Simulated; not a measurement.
## Calculated with an electronic-structure code: K2PtCl6, relaxation

Run with:

```bash
dft run input.yaml --threads 2 --pin off --max-ram 3584MiB --backend cpu --events-out ev --progress --plain --runs-dir out
```

The input file (plane waves):

```yaml
crystal:
  lattice:
    - [0.0, 4.936222, 4.936222]
    - [4.936222, 0.0, 4.936222]
    - [4.936222, 4.936222, 0.0]
  atoms:
    - { symbol: Pt, position: [0.0, 0.0, 0.0] }
    - { symbol: K, position: [0.25, 0.25, 0.25] }
    - { symbol: K, position: [0.75, 0.75, 0.75] }
    - { symbol: Cl, position: [0.76, 0.24, 0.24] }
    - { symbol: Cl, position: [0.24, 0.76, 0.24] }
    - { symbol: Cl, position: [0.24, 0.76, 0.76] }
    - { symbol: Cl, position: [0.76, 0.24, 0.76] }
    - { symbol: Cl, position: [0.24, 0.24, 0.76] }
    - { symbol: Cl, position: [0.76, 0.76, 0.24] }
  symmetry: { tolerance: 0.0003 }
kpoints:
  mp_grid: { grid: [5, 5, 5], shift: [0, 0, 0] }
magnetization:
  spin_polarized: false
scf:
  occupations: { method: fermi_dirac }
  lower_state_search: "off"
hamiltonian:
  pseudopotentials: { kind: paw }
  xc: r2scan
  hubbard:
    projectors: all-electron-ortho-atomic
    sites: [{ species: Pt, l: d, u_eff: 6.04 }]
basis:
  ecutwfc: 500
  fft_grid_basis: typed
relax:
  max_steps: 40
  cell: { p_target: 0.0 }
output:
  forces: true
  stress: true
  eigenvalues: true
  bader: true
  populations: true
  elf: true
  write_potential: true
  volumetric_format: npy
  dos:
    e_range: [-12, 8]
    de: 0.05
    projected: { site_lists: { Cl: [Cl], K: [K], Pt: [Pt] } }
  write_density: true
checkpoint:
  read: saved_state
```

Origin of the cell: a known structure type with other elements, at an estimated volume, so it need not be a known compound.

The smearing width isn't typed, so it takes its default of 0.1 eV.

The saved state is a converged single point of the same cell.

Excerpt of the output:

```
Pt: projections on atomic orbitals take those of the free atom [Kr 4d10 4f14] 5s2 5p6 5d9 6s1, of charge +0.00 (hamiltonian.pseudopotentials.projection_atoms); the dataset's partial waves lea […]
K: projections on atomic orbitals take those of the free atom [Ne] 3s2 3p6 4s1, of charge +0.00 (hamiltonian.pseudopotentials.projection_atoms); the dataset's partial waves leave at most 2.3e […]
Cl: projections on atomic orbitals take those of the free atom [Ne] 3s2 3p5, of charge +0.00 (hamiltonian.pseudopotentials.projection_atoms); the dataset's partial waves leave at most 2.1e-7 […]
Pseudopotentials: kind: paw
Pseudopotential: Pt, paw, valence charge 18, recommended cutoff 500 eV (meta_gga), Pt.paw
Pseudopotential: K, paw, valence charge 9, recommended cutoff 500 eV (meta_gga), K.paw
Pseudopotential: Cl, paw, valence charge 7, recommended cutoff 500 eV (meta_gga), Cl.paw
Functional definition: r2SCAN
  exchange = r2scan_x(k0 = k0, k1 = k1, a1 = a1)
  correlation = r2scan_c
Crystal: 9 atoms, lattice volume = 240.555 Å³
[… 15 lines left out …]
Initial density: read from a saved state, or passed on in memory by an earlier SCF of this step, an earlier step, the calling program or the single point that the run made first
Functional: x = r2scan, c = r2scan; τ floored in thin density (d = 2e-4 eV/Å³)
SCF iter   1: F=-22132.912903 eV  HF=-22132.627471 eV  Δρ=7.73e-3  dr2=1.16e-2  dr2_τ=8.22e-3
SCF iter   2: F=-22132.925911 eV  HF=-22132.882531 eV  Δρ=4.10e-3  dr2=2.70e-3  dr2_τ=1.43e-2
SCF iter   3: F=-22132.927845 eV  HF=-22132.927687 eV  Δρ=7.07e-4  dr2=3.95e-4  dr2_τ=3.29e-4
SCF iter   4: F=-22132.928108 eV  HF=-22132.928109 eV  Δρ=9.52e-5  dr2=2.84e-5  dr2_τ=7.16e-6
SCF iter   5: F=-22132.928019 eV  HF=-22132.928015 eV  Δρ=4.77e-5  dr2=4.91e-6  dr2_τ=4.63e-7
SCF iter   6: F=-22132.928020 eV  HF=-22132.928020 eV  Δρ=8.63e-6  dr2=4.17e-7  dr2_τ=1.85e-8
SCF iter   7: F=-22132.928020 eV  HF=-22132.928020 eV  Δρ=2.68e-6  dr2=1.91e-8  dr2_τ=2.56e-9
relax step   1: F+E_penalty+E_count = -22132.928020 eV  Δ(F+E_penalty+E_count) = +0.000e0 eV  max|allowed force component| = 4.500e-1 eV/Å  Δτ_max = 0.0000 Å  P = -1.632 GPa  Ω = 240.555 Å³ […]
relax step   2: F+E_penalty+E_count = -22132.973915 eV  Δ(F+E_penalty+E_count) = -4.590e-2 eV  max|allowed force component| = 1.436e-1 eV/Å  Δτ_max = 0.0336 Å  P = +0.169 GPa  Ω = 237.854 Å³ […]
relax step   3: F+E_penalty+E_count = -22132.980330 eV  Δ(F+E_penalty+E_count) = -6.415e-3 eV  max|allowed force component| = 6.374e-3 eV/Å  Δτ_max = 0.0171 Å  P = -0.063 GPa  Ω = 235.279 Å³ […]
relax step   4: F+E_penalty+E_count = -22132.980484 eV  Δ(F+E_penalty+E_count) = -1.537e-4 eV  max|allowed force component| = 1.130e-3 eV/Å  Δτ_max = 0.0014 Å  P = -0.004 GPa  Ω = 234.687 Å³ […]
relax step   5: F+E_penalty+E_count = -22132.979877 eV  Δ(F+E_penalty+E_count) = +6.072e-4 eV  max|allowed force component| = 1.041e-3 eV/Å  Δτ_max = 0.0000 Å  P = -0.005 GPa  Ω = 234.687 Å³  stress off target by 4.82e-3 GPa […]
SCF 5 converged in 6 iterations: F = -22132.979877 eV  dr2 = 3.07e-12
basis re-selected at this cell: Δ(F+E_penalty+E_count) = +6.072e-4 eV, ΔP = -0.000 GPa vs the last step (what re-selecting the basis moved, of the pressure what is left beyond the Pulay corre […]
SCF converged after 6 iterations
Free energy (F): -22132.979877 eV
Harris-Foulkes:  -22132.979877 eV  (|F-HF|=0.00e0)
Internal energy: -22132.979856 eV  (E = F + TS)
E sigma→0 (E₀):  -22132.979866 eV
Entropy (-TS):   -0.000021 eV (-0.002 meV/atom)
Fermi energy:    3.562860 eV
--- Per-component energies (eV) ---
  E_band       = -849.752336
  E_kinetic    = 2106.771707
  E_local      = -6389.085438  (includes V_loc(G=0)·N_el)
  E_nonlocal   = 395.961427
  E_hartree    = 2401.689994
  E_xc         = -1141.433804
  E_vxc        = -1516.335437  (∫ρ·V_xc dr)
  E_hubbard    = 2.972363  (on-site DFT+U / exact-exchange correction)
  E_vhub       = -19.462308  (the Hubbard potential's part of the band-sum identity)
  E_paw        = -15053.048023  (= ΣΔE_a)
  E_vpaw       = -317.296603  (= ΣTr[D̂ρ^β])
  E_aug_tail   = 0.000371  (compensation charges beyond the density's cutoff)
  E_vtau       = 86.313910  (kinetic-family band-sum trace: ∫τ·v_τ [+ j·A + Jᵃ·Aᵃ] dr)
  E_ewald      = -4455.366147
  E_core_change = -1.442305  (= ΣΔE_core)
  E_smearing   = -0.000021  (= −TS)
  Σ components = -22132.979877   (vs F -22132.979877, Δ=0.00e0)
--- Forces (eV/Å), atoms counted from 1 ---
  atom   1  Pt     0.000000    -0.000000    -0.000000
  atom   2  K     -0.000000     0.000000     0.000000
  atom   3  K      0.000000    -0.000000    -0.000000
  atom   4  Cl    -0.001041    -0.000000     0.000000
  atom   5  Cl     0.000000    -0.001041     0.000000
  atom   6  Cl     0.001041     0.000000     0.000000
  atom   7  Cl    -0.000000     0.001041    -0.000000
  atom   8  Cl     0.000000     0.000000    -0.001041
  atom   9  Cl     0.000000    -0.000000     0.001041
  max |Σ_I F_I| component: 1.02e-17 eV/Å
--- Stress (GPa, compression-positive) ---
       -0.004819      -0.000000      -0.000000
       -0.000000      -0.004819      -0.000000
       -0.000000      -0.000000      -0.004819
  P = ⅓ Tr σ = -0.0048 GPa (-0.048 kbar)
Occupation matrices written to <dir>
--- Relaxed structure (4 steps of the walk, 4 accepted, 1 SCFs on fresh bases) ---
  F+E_penalty+E_count = -22132.979877 eV   max|allowed force component| = 1.041e-3 eV/Å   (the final SCF, on the basis selected at the relaxed cell)
  cell:  # Å, volume = 234.6870 Å³
    - [0.0, 4.895755, 4.895755]
    - [4.895755, 0.0, 4.895755]
    - [4.895755, 4.895755, 0.0]
  atoms:
    - { symbol: Pt, position: [-3.514e-19, 0.0, 1.952e-19] }
    - { symbol: K, position: [0.25, 0.25, 0.25] }
    - { symbol: K, position: [0.75, 0.75, 0.75] }
    - { symbol: Cl, position: [0.761530, 0.238470, 0.238470] }
    - { symbol: Cl, position: [0.238470, 0.761530, 0.238470] }
    - { symbol: Cl, position: [0.238470, 0.761530, 0.761530] }
    - { symbol: Cl, position: [0.761530, 0.238470, 0.761530] }
    - { symbol: Cl, position: [0.238470, 0.238470, 0.761530] }
    - { symbol: Cl, position: [0.761530, 0.761530, 0.238470] }
--- Löwdin populations: 9 sites ---
  site symbol       q [e]
     0     Pt     17.0208
     1      K      8.2442
     2      K      8.2442
     3     Cl      7.3640
     4     Cl      7.3640
     5     Cl      7.3640
     6     Cl      7.3640
     7     Cl      7.3640
     8     Cl      7.3640
  spilling = 0.003932 (of n_electrons = 78.000000)
--- Bader charges: 9 sites ---
  site symbol  charge [e]  shift [e]
     0     Pt      0.9859     0.0117
     1      K      0.8922     0.0000
     2      K      0.8922     0.0000
     3     Cl     -0.4617     0.0020
     4     Cl     -0.4617     0.0020
     5     Cl     -0.4617     0.0020
     6     Cl     -0.4617     0.0020
     7     Cl     -0.4617     0.0020
     8     Cl     -0.4617     0.0020
  estimated error of the sums over rays = 1.0e-4 e
```

The starting structure.

Space group Fm-3m (No. 225); the run's cell has a = 6.981 Å, b = 6.981 Å, c = 6.981 Å, α = 60.00°, β = 60.00°, γ = 60.00°. Shortest distances: Cl–Pt 2.37 Å, Cl–Cl 3.35 Å, Cl–K 3.49 Å.

The relaxed structure.

Space group Fm-3m (No. 225); the run's cell has a = 6.924 Å, b = 6.924 Å, c = 6.924 Å, α = 60.00°, β = 60.00°, γ = 60.00°. Shortest distances: Cl–Pt 2.33 Å, Cl–Cl 3.30 Å, Cl–K 3.46 Å.

```yaml
Free_energy_lowered_by: 5.8 meV/atom
Volume_change: -2.44 %
Final_pressure: 0.00 GPa
Relaxation_steps_listed: 5
```

Caveats: no spin-orbit coupling, though heavy elements are present; the relaxation held the start's symmetry, so the end may be a saddle point.

The run took 83 s on 2 threads of Arm Neoverse V1 (shared host), peak memory 1.4 GiB, from a saved density.
